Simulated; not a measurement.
# What a trial cell of WCl2 relaxes into

All numbers below come from an electronic-structure code, DFT PBE, scalar-relativistic, plane waves, PAW.

WCl2 was placed on the CaC2 structure type (I4/mmm, No. 139), with W in place of Ca, Cl in place of C, at a guessed volume.

Input of the last, converged step (default PAW datasets):

```yaml
crystal:
  lattice:
    - [-2.6149030634, 2.6149030634, 3.9786574155]
    - [2.6149030634, -2.6149030634, 3.9786574155]
    - [2.6149030634, 2.6149030634, -3.9786574155]
  atoms:
    - { symbol: W, position: [0.0, 0.0, 0.0], spin: 2.16 }
    - { symbol: Cl, position: [0.7124452018, 0.7124452018, 0.0] }
    - { symbol: Cl, position: [0.2875547982, 0.2875547982, 0.0] }
basis:
  ecutwfc: 420
kpoints:
  mp_grid: { grid: [12, 12, 12] }
hamiltonian:
  xc: pbe
scf:
  occupations: { method: gaussian, width: 0.1 }
output:
  forces: true
  stress: true
  eigenvalues: true
  populations: true
magnetization:
  spin_polarized: true
relax:
  adjacent_minimum: "off"
  f_tol: 0.01
  max_steps: 80
  cell: { stress_tol: 0.05 }
```

Launched as:

```bash
dft run input.yaml --threads 1 --pin off --max-ram 2560MiB --backend cpu --events-out ev --progress --plain --runs-dir out
```

It took 66 s on 1 thread of Intel(R) Xeon(R) Platinum 8488C (Sapphire Rapids), with other jobs on the host, peak memory 0.87 GiB.

End of the output:

```
SCF converged after 4 iterations
Magnetization: 3.9997 μB (15.9999 up, 12.0001 down)
Absolute magnetization: 4.0671 μB (∫|ρ↑−ρ↓|, with the PAW one-centre terms)
Spin contamination: 0.0248 ħ² per cell (⟨S²⟩ above its minimum at these occupations)
Per-site moments (μB) at R_I (Å): [(1.960769, 0.943868), (0.014060, 0.943868), (0.014060, 0.943868)]
Free energy (F): -12541.460161 eV
Harris-Foulkes:  -12541.460161 eV  (|F-HF|=7.28e-12)
Internal energy: -12541.435244 eV  (E = F + TS)
E sigma→0 (E₀):  -12541.447702 eV
Entropy (-TS):   -0.024918 eV (-8.306 meV/atom)
Fermi energy:    3.485672 eV
--- Per-component energies (eV) ---
  E_band       = -400.280485
  E_kinetic    = 767.325688
  E_local      = -2202.481995  (includes V_loc(G=0)·N_el)
  E_nonlocal   = 62.167656
  E_hartree    = 784.366607
  E_xc         = -475.928376
  E_vxc        = -475.788747  (∫ρ·V_xc dr)
  E_paw        = -9882.300866  (= ΣΔE_a)
  E_vpaw       = -120.236466  (= ΣTr[D̂ρ^β])
  E_aug_tail   = 0.000121  (compensation charges beyond the density's cutoff)
  E_ewald      = -1594.584080
  E_smearing   = -0.024918  (= −TS)
  E_closure    =  0.000000  (closes the sum)
  Σ components = -12541.460161   (vs F -12541.460161, Δ=0.00e0)
--- Forces (eV/Å), atoms counted from 1 ---
  atom   1  W      0.00000000     0.00000000     0.00000000
  atom   2  Cl     0.00000000     0.00000000     0.00046081
  atom   3  Cl     0.00000000     0.00000000    -0.00046081
  max |Σ_I F_I| component: 3.47e-18 eV/Å
--- Stress (GPa, compression-positive) ---
        0.005201       0.000000       0.000000
        0.000000       0.005201       0.000000
        0.000000       0.000000      -0.005041
  P = ⅓ Tr σ = 0.0018 GPa (0.018 kbar)
  k-point 0 ↑: bands = ["-71.4488", "-36.0428", "-35.8771", "-35.8771", "-12.7181", "-11.8862", "-2.6662", "-1.2280", "-1.2280", "-0.2448", "0.3425", "0.3425", "1.4062", "2.2525", "2.3610", "3.7299", "3.7299", "7.0554", "7.5210", "7.5210"]
  k-point 1 ↑: bands = ["-71.4488", "-36.0428", "-35.8771", "-35.8771", "-12.7083", "-11.8953", "-2.6748", "-1.2450", "-1.1626", "-0.2356", "0.1559", "0.3499", "1.5364", "2.2691", "2.3820", "3.6984", "3.7323", "6.8899", "7.3798", "7.7009"]
  k-point 2 ↑: bands = ["-71.4488", "-36.0428", "-35.8772", "-35.8772", "-12.6812", "-11.9198", "-2.6998", "-1.2910", "-0.9790", "-0.2098", "-0.2096", "0.3707", "1.7469", "2.3152", "2.4219", "3.6123", "3.7387", "6.7182", "7.0352", "7.9819"]
  k-point 162 ↓: bands = ["-70.1445", "-34.6637", "-33.8946", "-33.8946", "-12.3804", "-12.1333", "-2.7467", "-0.6838", "-0.6838", "0.1043", "0.1233", "0.1233", "4.1410", "4.6988", "4.9829", "4.9829", "5.3810", "8.4557", "9.0738", "9.8506"]
--- Relaxed structure (1 steps of the walk, 1 accepted, 1 SCFs on fresh bases) ---
  F+E_penalty+E_count = -12541.46016123 eV   max|allowed force component| = 4.608e-4 eV/Å   (the final SCF, on the basis selected at the relaxed cell)
  cell:  # Å, volume = 108.8198 Å³
    - [-2.614903, 2.614903, 3.978657]
    - [2.614903, -2.614903, 3.978657]
    - [2.614903, 2.614903, -3.978657]
  atoms:
    - { symbol: W, position: [0.0, 0.0, 0.0] }
    - { symbol: Cl, position: [0.712445, 0.712445, 0.0] }
    - { symbol: Cl, position: [0.287555, 0.287555, 0.0] }
--- Löwdin populations: 3 sites ---
  site symbol q [e]    m [muB]
     0      W     13.2551     3.9382
     1     Cl      7.3116     0.0072
     2     Cl      7.3116     0.0072
  spilling = 0.004345 (of n_electrons = 28.000000)
```

Total energies depend on the potentials used, so only differences within one code and one set of settings carry meaning.

The result has space group I4/mmm (No. 139). W has 2 Cl at 2.29 Å; Cl is coordinated by 1 W at 2.29 Å.

Against the elements it lies at 0.76 eV/atom. Energies over the elements count from the elements' standard structures at the same level (Cl₂ as a molecule), with no empirical corrections.

For metals, differences of a few meV/atom aren't resolved. Weakly bound directions are ill-defined at this level, which has no dispersion term. Spin–orbit coupling is left out.

Symmetry constrained the relaxation, so the result can be a saddle point.